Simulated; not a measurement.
CdHgS2 as one 4-atom ordering (R3m) on the zincblende lattice at its r2SCAN geometry. The base run uses r2SCAN on a modest mesh; each further run changes one setting, sensibly or not. Doubtful ones may also carry a cap on iterations. All numbers are computed, and spin polarisation is off unless an edit sets a moment.

Base input:
```yaml
crystal:
  lattice:
    - [2.0893007418, 1.2062583457, 6.802583173]
    - [-2.0893007418, 1.2062583457, 6.802583173]
    - [0.0, -2.4125166913, 6.8025831731]
  atoms:
    - { symbol: Cd, position: [1.0006510924, 0.0006510924, 0.0006510924] }
    - { symbol: Hg, position: [0.4996895815, 0.4996895815, 0.4996895815] }
    - { symbol: S, position: [0.3739237544, 0.3739237544, 0.3739237544] }
    - { symbol: S, position: [0.8757355717, 0.8757355717, 0.8757355717] }
kpoints:
  mp_grid: { grid: [6, 6, 6] }
hamiltonian:
  xc: r2scan
scf:
  occupations: { method: fixed }
  n_extra_bands: 5
output:
  forces: true
  stress: true
  eigenvalues: true
```

Base results:
```
Basis set: ecut = 500 eV, 2635 PW (Γ), FFT grids on a1−a3, a2−a3, a3
Symmetry: 6 space group operations
Space group: R3m (ITA 160)
k-points: 32 of 216 (time reversal used)
SCF converged after 7 iterations
Free energy (F): -23909.653670 eV
Fermi energy:    6.949495 eV
--- Forces (eV/Å), atoms counted from 1 ---
  atom   1  Cd      0.00000      0.00000      0.00101
  atom   2  Hg      0.00000      0.00000    -0.00076
  atom   3  S       0.00000      0.00000      0.00303
  atom   4  S       0.00000      0.00000    -0.00328
--- Stress (GPa, compression-positive) ---
       -0.020251       0.000000       0.000000
        0.000000      -0.020251       0.000000
        0.000000       0.000000      -0.022837
  P = ⅓ Tr σ = -0.0211 GPa (-0.211 kbar)
--- Band table (eV; the first three rows and the last of 32) ---
  k-point 0: bands = […, 2.0522, 5.9883, 5.9883, 6.8996, 6.9495, 6.9495, 7.4594, 9.6490, 13.6607, 13.6607, …]
  k-point 1: bands = […, 2.2710, 5.0971, 5.4919, 5.7817, 6.5981, 6.6185, 8.8239, 10.5490, 12.9378, 13.2098, …]
  k-point 2: bands = […, 2.4589, 3.8706, 4.2603, 5.4188, 5.8331, 5.9285, 10.0621, 11.2384, 12.3520, 12.7312, …]
  k-point 31: bands = […, 3.7624, 4.6886, 6.2099, 6.2099, 6.6921, 6.6921, 8.8715, 9.7165, 13.0813, 13.3556, …]
```
The gap over this mesh is 0.510 eV.

Run as `dft run input.yaml --threads 4 --pin off --max-ram 3686MiB --backend cpu --events-out ev --progress --plain --runs-dir out`. It took 4.1 s on 4 threads of Intel(R) Xeon(R) 6975P-C (Granite Rapids), on a shared host; peak host memory 0.64 GiB.

One of the further runs printed
```
SCF converged after 7 iterations
Free energy (F): -23909.643234 eV
Fermi energy:    6.941635 eV
--- Forces (eV/Å), atoms counted from 1 ---
  atom   1  Cd      0.00000      0.08507    -0.00029
  atom   2  Hg      0.00000      0.07121      0.02434
  atom   3  S       0.00000    -0.05212    -0.00603
  atom   4  S       0.00000    -0.10416    -0.01803
--- Stress (GPa, compression-positive) ---
        1.116122       0.000000       0.000000
        0.000000      -0.008202       0.311141
        0.000000       0.311141      -1.366847
  P = ⅓ Tr σ = -0.0863 GPa (-0.863 kbar)
--- Band table (eV; the first three rows and the last of 21) ---
  k-point 0: bands = […, 2.0582, 5.9763, 5.9852, 6.9035, 6.9319, 6.9416, 7.4541, 9.6458, 13.6503, 13.6622, …]
  k-point 1: bands = […, 2.1889, 5.4119, 5.8600, 5.8964, 6.7291, 6.7497, 8.4393, 10.2261, 13.1786, 13.4558, …]
  k-point 2: bands = […, 2.4415, 4.4784, 4.6737, 5.5862, 6.2499, 6.2793, 9.5084, 11.0615, 12.5470, 12.8732, …]
  k-point 20: bands = […, 1.9176, 2.7110, 4.8134, 4.8548, 6.0603, 6.0800, 9.3823, 10.7240, 11.1390, 14.2309, …]
```

**Question.** Which setting had been changed?
A. crystal.symmetry.detect: false
B. kpoints.mp_grid.grid: [8, 8, 1]
C. hamiltonian.dispersion: d4
D. accuracy: high

**Answer.** B. The free energy moves by +2.6 meV an atom, the mean stress by -0.07 GPa (single components by up to 1.3) and the gap on the mesh by +0.003 eV (to 0.512). The mesh breaks the crystal's symmetry, so the stress, and any force that symmetry no longer fixes, lose it too. The mesh is too coarse.

**Question.** What happens with this change?
```yaml
basis:
  xc_grid: 1
```

**Answer.** Energy, stress and gap stay within 1 meV an atom, 0.1 GPa and 0.005 eV of the base. The result hardly depends on this setting here.

**Question.** What happens with this change?
```yaml
accuracy: low
```

**Answer.** Energy, stress and gap stay within 1 meV an atom, 0.1 GPa and 0.005 eV of the base. The result hardly depends on this setting here.

**Question.** Predict the outcome of this edit.
```yaml
scf:
  occupations: { method: cold, width: 0.05 }
```

**Answer.** Energy, stress and gap stay within 1 meV an atom, 0.1 GPa and 0.005 eV of the base. The width is small against the gap, so it doesn't matter.

**Question.** What happens with this change?
```yaml
kpoints:
  mp_grid: { grid: [6, 6, 6], shift: [0, 0, 0.5] }
```

**Answer.** The free energy moves by -1.3 meV an atom, the mean stress by 0.00 GPa and the gap on the mesh by +0.665 eV (to 1.175). The mesh breaks the crystal's symmetry, so the stress, and any force that symmetry no longer fixes, lose it too. The gap changes mostly because other points are sampled; a mesh that misses a band edge overestimates it.
```
Warning: crystal.symmetry: narrowed to the stabiliser of the k-point mesh — unitary ops 6 → 2 […]
Symmetry: 2 space group operations
k-points: 63 of 216 (time reversal used)
SCF converged after 7 iterations
Free energy (F): -23909.659015 eV
Fermi energy:    6.885653 eV
--- Forces (eV/Å), atoms counted from 1 ---
  atom   1  Cd      0.00000      0.00097      0.00268
  atom   2  Hg      0.00000      0.00301      0.00444
  atom   3  S       0.00000    -0.00133      0.00260
  atom   4  S       0.00000    -0.00265    -0.00972
--- Stress (GPa, compression-positive) ---
       -0.016122       0.000000       0.000000
        0.000000      -0.053498       0.001433
        0.000000       0.001433      -0.008016
  P = ⅓ Tr σ = -0.0259 GPa (-0.259 kbar)
```

**Question.** What happens with this change?
```yaml
scf:
  occupations: { method: gaussian, width: 0.001 }
```

**Answer.** Energy, stress and gap stay within 1 meV an atom, 0.1 GPa and 0.005 eV of the base. The width is small against the gap, so it doesn't matter.

Spin-orbit coupling is left out; in compounds of Pb, Bi, Tl or Hg it can lower a gap by up to about 1 eV, split its edges or invert the bands.
